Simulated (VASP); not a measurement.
# Si (P6_3/mmc) in VASP: further runs, part 2 of 2

VASP 6.6.1. The steps go on from the part before.

## (3) Relaxation of cell and atoms, LDA

This run uses another cell than the first one, of 19.69 Å³/atom, 1.006 times its volume.

Contents of INCAR:

```
PREC = Accurate
ENCUT = 600
EDIFF = 1E-7
ISMEAR = 0
SIGMA = 0.03
LREAL = False
LASPH = True
NELM = 80
ALGO = Normal
ISIF = 3
LWAVE = False
LCHARG = False
IBRION = 2
NSW = 90
EDIFFG = -0.005
```

Contents of KPOINTS:

```
Automatic mesh
0
Gamma
  12 12 6
```

Contents of POSCAR:

```
Si                                      
1.0
    3.8031855705      0.0000000000      0.0000000000
   -1.9015927853      3.2936553219      0.0000000000
    0.0000000000     -0.0000000000      6.2888826316
  Si            
     4
Direct
     0.6666666699999979    0.3333333300000021    0.0630006446226078
     0.3333333300000021    0.6666666699999979    0.5630006446226078
     0.6666666699999979    0.3333333300000021    0.4369993553773922
     0.3333333300000021    0.6666666699999979    0.9369993553773922
```

Potentials or basis: VASP PAW LDA potentials, release 64 (Si).

Launch:

```sh
cat potpaw_LDA.64/Si/POTCAR > POTCAR
mpirun -np 1 vasp_std > vasp.out
```

OUTCAR:

```text
PREC = Accurate
   ENCUT = 600
   EDIFF = 1E-7
   ISMEAR = 0
   LREAL = False
   LASPH = True
   NELM = 80
   ISIF = 3
   IBRION = 2
   NSW = 90
   EDIFFG = -0.005

 ion  position               nearest neighbor table
   1  0.667  0.333  0.063-   4 2.33   4 2.33   4 2.33   3 2.35
   2  0.333  0.667  0.563-   3 2.33   3 2.33   3 2.33   4 2.35
   3  0.667  0.333  0.437-   2 2.33   2 2.33   2 2.33   1 2.35
   4  0.333  0.667  0.937-   1 2.33   1 2.33   1 2.33   2 2.35

  LATTYP: Found a hexagonal cell.
 ALAT       =     3.8031855705
 C/A-ratio  =     1.6535829018

  Lattice vectors:

 A1 = (   3.8031855705,   0.0000000000,   0.0000000000)
 A2 = (  -1.9015927853,   3.2936553219,   0.0000000000)
 A3 = (   0.0000000000,   0.0000000000,   6.2888826316)

Analysis of symmetry for initial positions (statically):
=====================================================================
 Subroutine PRICEL returns:
 Original cell was already a primitive cell.

 Routine SETGRP: Setting up the symmetry group for a
 hexagonal supercell.

 Subroutine GETGRP returns: Found 24 space group operations
 (whereof 12 operations were pure point group operations)
 out of a pool of 24 trial point group operations.

The static configuration has the point symmetry D_3d.
 The point group associated with its full space group is D_6h.

Analysis of symmetry for dynamics (positions and initial velocities):
=====================================================================
 Subroutine PRICEL returns:
 Original cell was already a primitive cell.

 Routine SETGRP: Setting up the symmetry group for a
 hexagonal supercell.

 Subroutine GETGRP returns: Found 24 space group operations
 (whereof 12 operations were pure point group operations)
 out of a pool of 24 trial point group operations.

The dynamic configuration has the point symmetry D_3d.
 The point group associated with its full space group is D_6h.

 Subroutine INISYM returns: Found 24 space group operations
[... 181 lines left out ...]
  FREE ENERGIE OF THE ION-ELECTRON SYSTEM (eV)
  ---------------------------------------------------
  free  energy   TOTEN  =       -23.8007645033 eV

  energy  without entropy=      -23.8007645033  energy(sigma->0) =      -23.80076450

--------------------------------------- Ionic step        2  -------------------------------------------

 number of electron      15.9999999 magnetization

 Free energy of the ion-electron system (eV)
  ---------------------------------------------------
  ext. energy  EPLUGINS =         0.00000000
  ---------------------------------------------------
  free energy    TOTEN  =       -23.80076882 eV

  energy without entropy =      -23.80076882  energy(sigma->0) =      -23.80076882

 E-fermi :   6.3389     XC(G=0):  -9.6633

 val. band max:        6.2011463453   @ k =   0.0000   0.0000   0.0000
 cond. band min:       6.4720295948   @ k =   0.5000   0.0000   0.0000
 fundamental gap:      0.2708832495
 Fermi energy:         6.3389440292

 k-point     1 :       0.0000    0.0000    0.0000
  band No.  band energies     occupation
      1      -6.1468      2.00000
      2      -3.8084      2.00000
      3      -1.1481      2.00000
      4       4.6580      2.00000
      5       4.6580      2.00000
      6       5.8345      2.00000
      7       6.2011      2.00000
      8       6.2011      2.00000
      9       7.1952      0.00000
     10       8.1529      0.00000
     11       8.1529      0.00000
     12       8.5012      0.00000
[... 331 lines left out ...]
 k-point    24 :       0.3333    0.0000    0.1667
  band No.  band energies     occupation
      1      -4.7933      2.00000
      2      -2.8964      2.00000
      3      -0.8826      2.00000
      4       1.4015      2.00000
      5       1.4998      2.00000
      6       3.4376      2.00000
      7       4.3031      2.00000
      8       4.8257      2.00000
      9       6.8056      0.00000
     10       8.1042      0.00000
     11       8.7058      0.00000
     12       9.7030      0.00000

 [... further k-points ...]
[... 5 lines left out ...]
  --------------------------------------------------------------------------------------
  -------------------------------------------------------------------------------------
  Total       -0.0020761     -0.0020761     -0.0045244      0.0000000      0.0000000      0.0000000
  in kB       -0.0422193     -0.0422193     -0.0920085      0.0000000      0.0000000      0.0000000
  external PRESSURE =      -0.0588157 kB  Pullay stress =       0.0000000 kB

 VOLUME and BASIS-vectors are now :
 -----------------------------------------------------------------------------
  energy-cutoff  :      600.00
  volume of cell :       78.78
      direct lattice vectors                 reciprocal lattice vectors
     3.802864499  0.000000000  0.000000000     0.262959672  0.151819837  0.000000000
    -1.901432250  3.293377266 -0.000000000    -0.000000000  0.303639674  0.000000000
     0.000000000 -0.000000000  6.290551070    -0.000000000  0.000000000  0.158968585

 POSITION                                       TOTAL-FORCE (eV/Angst)
 -----------------------------------------------------------------------------------
      1.90143      1.09779      0.39643        -0.000000     -0.000000      0.003114
     -0.00000      2.19558      3.54170         0.000000     -0.000000      0.003114
      1.90143      1.09779      2.74885        -0.000000      0.000000     -0.003114
     -0.00000      2.19558      5.89412         0.000000      0.000000     -0.003114
 -----------------------------------------------------------------------------------
    total drift:                                0.000001     -0.000000      0.000000

  FREE ENERGIE OF THE ION-ELECTRON SYSTEM (eV)
  ---------------------------------------------------
  free  energy   TOTEN  =       -23.8007688246 eV

  energy  without entropy=      -23.8007688246  energy(sigma->0) =      -23.80076882

 reached required accuracy - stopping structural energy minimisation
```

OSZICAR:

```text
N       E                     dE             d eps       ncg     rms          rms(c)
DAV:   1     0.345744697860E+02    0.34574E+02   -0.67313E+03  1824   0.122E+03
DAV:   2    -0.215558284856E+02   -0.56130E+02   -0.51140E+02  2472   0.153E+02
DAV:   3    -0.242944526122E+02   -0.27386E+01   -0.26928E+01  2388   0.325E+01
DAV:   4    -0.243462672658E+02   -0.51815E-01   -0.51681E-01  2256   0.539E+00
DAV:   5    -0.243476521091E+02   -0.13848E-02   -0.13843E-02  2352   0.790E-01    0.723E+00
DAV:   6    -0.239705641691E+02    0.37709E+00   -0.19232E-01  2052   0.241E+00    0.435E+00
DAV:   7    -0.238008777108E+02    0.16969E+00   -0.36663E-01  1924   0.334E+00    0.317E-01
DAV:   8    -0.238008313575E+02    0.46353E-04   -0.23455E-02  2184   0.104E+00    0.982E-02
DAV:   9    -0.238007351566E+02    0.96201E-04   -0.82966E-04  2292   0.190E-01    0.828E-02
DAV:  10    -0.238007657564E+02   -0.30600E-04   -0.57654E-05  2240   0.543E-02    0.403E-02
DAV:  11    -0.238007644286E+02    0.13278E-05   -0.34639E-06  2208   0.135E-02    0.446E-03
DAV:  12    -0.238007645033E+02   -0.74700E-07   -0.16964E-07  1936   0.295E-03
   1 F= -.23800765E+02 E0= -.23800765E+02  d E =-.238008E+02
       N       E                     dE             d eps       ncg     rms          rms(c)
DAV:   1    -0.238007738119E+02   -0.93833E-05   -0.12741E-04  2020   0.698E-02    0.981E-03
DAV:   2    -0.238007703574E+02    0.34544E-05   -0.77572E-06  2260   0.204E-02    0.471E-03
DAV:   3    -0.238007688319E+02    0.15255E-05   -0.36591E-06  2196   0.118E-02    0.155E-03
DAV:   4    -0.238007688246E+02    0.72966E-08   -0.54331E-07  1916   0.458E-03
   2 F= -.23800769E+02 E0= -.23800769E+02  d E =-.432132E-05
```

Run time: 40 s. Hardware: 1 thread of Intel Xeon 6975P-C (Granite Rapids), shared host; peak memory 0.2 GiB.

Results:

| Item | Value |
| --- | --- |
| Free energy | -23.8008 eV |
| Energy gained by relaxing | 0.0 meV/atom |
| Ionic steps | 2 |
| Pressure after relaxing | 0.0 GPa |
| Largest force after relaxing | 0.003 eV/Å |
| Band gap on the k mesh | 0.27 eV, indirect (least direct gap 0.99 eV) |

Forces on the atoms (eV/Å):
```
Si   0.000  0.000  0.003
Si   0.000  0.000  0.003
Si   0.000  0.000 -0.003
Si   0.000  0.000 -0.003
```

Final structure:
```
CELL_PARAMETERS angstrom
3.80286 0.00000 0.00000
-1.90143 3.29338 0.00000
0.00000 0.00000 6.29055
ATOMIC_POSITIONS crystal
Si 0.66667 0.33333 0.06302
Si 0.33333 0.66667 0.56302
Si 0.66667 0.33333 0.43698
Si 0.33333 0.66667 0.93698
```

Levels at points of the mesh, in eV from the valence-band top:
| k point | band 6 | band 7 | band 8 | band 9 | band 10 | band 11 |
| --- | --- | --- | --- | --- | --- | --- |
| (0.00, 0.00, 0.00) | -0.37 | 0.00 | 0.00 | 0.99 | 1.95 | 1.95 |
| (0.50, 0.00, 0.00) | -3.12 | -3.10 | -1.46 | 0.27 | 2.29 | 2.87 |
| (0.00, 0.00, 0.50) | -0.94 | -0.94 | -0.94 | 1.78 | 1.78 | 2.94 |
| (0.50, 0.00, 0.50) | -2.50 | -2.47 | -2.47 | 0.80 | 0.80 | 1.55 |

A k mesh can miss the band edges. A hybrid or GW would open this gap; LDA tends to underestimate it.
